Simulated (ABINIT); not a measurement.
# NbW (Fm-3m) in ABINIT: reference runs, part 2 of 2

ABINIT 10.8.3 (patched build). Earlier steps stand in the parts before.

## Step 3: Single point, PBE

Contents of run.py:

```python
import json, os
import numpy as np
from ase.units import GPa
from ase.calculators.abinit import Abinit, AbinitProfile
from ase import Atoms

atoms = Atoms(['Nb', 'W'],
              cell=[[0.0, 2.67934, 2.67934], [2.67934, 0.0, 2.67934], [2.67934, 2.67934, 0.0]],
              scaled_positions=[[0.0, 0.0, 0.0], [0.5, 0.5, 0.5]],
              pbc=True)

profile = AbinitProfile(command='abinit', pp_paths=[os.path.abspath('pseudos')])
params = dict(
    pps='pawxml', xc='PBE',
    ecut=435.3822,
    pawecutdg=870.7644,
    pawxcdev=0,
    kptopt=1,
    ngkpt=[9, 9, 9],
    nshiftk=1,
    shiftk=[0.0, 0.0, 0.0],
    ixc=11,
    nband=18,
    occopt=3,
    tsmear=0.05,
    nstep=100,
    tolvrs=1e-09,
    prtwf=0,
    prtden=0,
)

atoms.calc = Abinit(profile=profile, directory='run', **params)
energy = atoms.get_potential_energy()
forces = atoms.get_forces()
stress = atoms.get_stress()
print(f'energy {energy:.6f} eV')
print('forces (eV/A)')
print(np.round(forces, 5))
print('stress (GPa, Voigt, tension positive)', np.round(stress / GPa, 4))
json.dump(dict(energy=energy, forces=forces.tolist(), stress=stress.tolist(), cell=atoms.cell.tolist(), frac=atoms.get_scaled_positions(wrap=False).tolist()), open('results.json', 'w'))
```

Potentials or basis: JTH PAW PBE v2.0.

The run is started by

```bash
python run.py
```

The log of the run:

```text
energy -3441.592136 eV
forces (eV/A)
[[-0. -0. -0.]
 [-0. -0. -0.]]
stress (GPa, Voigt, tension positive) [0.6538 0.6538 0.6538 0.     0.     0.    ]
```

abinit.in:

```text
ecut 435.3822 eV
ixc 11
kptopt 1
natom 2
nband 18
ngkpt
9 9 9
nshiftk 1
nsppol 1
nstep 100
occopt 3
pawecutdg 870.7644 eV
pawxcdev 0
prtden 0
prtwf 0
shiftk
0.0 0.0 0.0
tolvrs 1e-09
tsmear 0.05 eV
#Definition of the unit cell
acell
1.00000000000000 1.00000000000000 1.00000000000000 Angstrom
rprim
0.00000000000000 2.67934000000000 2.67934000000000
2.67934000000000 0.00000000000000 2.67934000000000
2.67934000000000 2.67934000000000 0.00000000000000
chkprim 0 # Allow non-primitive cells
#Definition of the atom types
ntypat 2
znucl 41 74
#Enumerate different atomic species
typat
 1 2
pseudos "./pseudos/Nb.GGA_PBE-JTH.xml,
./pseudos/W.GGA_PBE-JTH.xml"
#Definition of the atoms
xcart
0.00000000000000 0.00000000000000 0.00000000000000
5.06321879799992 5.06321879799992 5.06321879799992
chkexit 1 # abinit.exit file in the running directory terminates after the current SCF
```

abinit.abo:

```text
.Version 10.8.3 of ABINIT
 Symmetries : space group Fm -3 m (#225); Bravais cF (face-center cubic)
================================================================================
 Values of the parameters that define the memory need of the present run
     intxc =       0    ionmov =       0      iscf =      17    lmnmax =      18
[... 270 lines left out ...]
           strten      2.2221149835E-05  2.2221149835E-05  2.2221149835E-05
                       0.0000000000E+00  0.0000000000E+00  0.0000000000E+00
           xangst      0.0000000000E+00  0.0000000000E+00  0.0000000000E+00
                       2.6793400000E+00  2.6793400000E+00  2.6793400000E+00
             xred      0.0000000000E+00  0.0000000000E+00  0.0000000000E+00
                       5.0000000000E-01  5.0000000000E-01  5.0000000000E-01
 Calculation completed.
```

Wall time 25 s (1 thread of Arm Neoverse V1, shared host); peak memory 0.11 GiB.

What came out:

```
Free energy                                           : -3441.5922 eV
Pressure                                              : -0.7 GPa
Band gap on the k mesh                                : none (metal or under the smearing width)
Valence electrons inside the program's atomic spheres : Nb 10.24; W 11.75
```

The run has no spin-orbit coupling, so splittings on W are missing.

## Step 4: Single point, PBE (atoms moved at random, drawn with an rms of 0.05 Å)

Contents of run.abi:

```
# Pseudopotentials
pp_dirpath "./"
pseudos "Nb.GGA_PBE-JTH.xml, W.GGA_PBE-JTH.xml"

# Structure
acell 7.1604726888 7.1604726888 7.1604726888
rprim
     0.0000000000     0.7071067812     0.7071067812
     0.7071067812     0.0000000000     0.7071067812
     0.7071067812     0.7071067812     0.0000000000
ntypat 2
znucl 41 74
natom 2
typat 1 2
xred
    -0.0053470000    -0.0054570000     0.0010800000
     0.5007540000     0.5014310000     0.4983810000
chkprim 0
chksymtnons 0
tolsym 1.0e-6

# Plane-wave basis
ecut 16.0
pawecutdg 32.0
pawxcdev 0

# k points
kptopt 1
ngkpt 9 9 9
nshiftk 1
shiftk 0.0 0.0 0.0

# Exchange and correlation
ixc 11

# Bands and occupations
nband 18
occopt 3
tsmear 0.05 eV

# SCF cycle
nstep 100
tolvrs 1.0e-9

# Output
iomode 3
prtwf 0
prtden 0
prteig 0
prtebands 0
enunit 1
```

Potentials or basis: JTH PAW PBE v2.0.

The run is started by

```bash
abinit run.abi > log 2>&1
```

run.abo:

```text
.Version 10.8.3 of ABINIT
 Symmetries : space group P1 (#  1); Bravais aP (primitive triclinic)
================================================================================
 Values of the parameters that define the memory need of the present run
     intxc =       0    ionmov =       0      iscf =      17    lmnmax =      18
     lnmax =       6     mgfft =      27  mpssoang =       3    mqgrid =    3001
     natom =       2  nloc_mem =       2    nspden =       1   nspinor =       1
    nsppol =       1      nsym =       1    n1xccc =       1    ntypat =       2
    occopt =       3   xclevel =       2
       mpw =         809          nfft =       19683          nkpt =         365
 PAW method is used; the additional fine FFT grid is defined by:
   mgfftf=        40    nfftf =     64000
================================================================================
================================================================================

--------------------------------------------------------------------------------
[... 249 lines left out ...]
- sigma(2 2)=  6.04566408E-01  sigma(3 1)=  1.46620936E-02
- sigma(3 3)=  3.91948662E-01  sigma(2 1)=  3.68052249E-03

== END DATASET(S) ==============================================================
================================================================================

 -outvars: echo values of variables after computation  --------
            acell      7.1604726888E+00  7.1604726888E+00  7.1604726888E+00 Bohr
           etotal     -1.2647579782E+02
            fcart      3.1974897124E-03  2.5969723698E-03  9.9078745374E-03
                      -3.1974897124E-03 -2.5969723698E-03 -9.9078745374E-03
            rprim      0.0000000000E+00  7.0710678120E-01  7.0710678120E-01
                       7.0710678120E-01  0.0000000000E+00  7.0710678120E-01
                       7.0710678120E-01  7.0710678120E-01  0.0000000000E+00
           strten      2.0273267461E-05  2.0548794556E-05  1.3322064251E-05
                       4.0413252967E-07  4.9835443168E-07  1.2509841689E-07
           xangst     -1.1727471172E-02 -1.1432743772E-02 -2.8947589341E-02
                       2.6788362823E+00  2.6770223691E+00  2.6851943561E+00
             xred     -5.3470000000E-03 -5.4570000000E-03  1.0800000000E-03
                       5.0075400000E-01  5.0143100000E-01  4.9838100000E-01
 Calculation completed.
```

Run time: 3.5 min. Hardware: 1 thread of Arm Neoverse V1, shared host; peak memory 0.26 GiB.

What came out:

| Property | Result |
| --- | --- |
| Free energy | -3441.5818 eV |
| Pressure | -0.5 GPa |
| Largest force | 0.552 eV/Å |
| Band gap on the k mesh | none (metal or under the smearing width) |
| Valence electrons inside the program's atomic spheres | Nb 10.24; W 11.74 |

Forces on the atoms (eV/Å):
```
Nb   0.164  0.134  0.509
W   -0.164 -0.134 -0.509
```

Levels at points of the mesh, in eV from the Fermi level:
| k point | band 10 | band 11 | band 12 | band 13 | band 14 | band 15 | band 16 | band 17 |
| --- | --- | --- | --- | --- | --- | --- | --- | --- |
| (0.00, 0.00, 0.00) | -3.43 | -3.42 | -3.05 | -3.05 | -3.04 | 4.95 | 4.98 | 4.98 |

The run has no spin-orbit coupling, so splittings on W are missing.
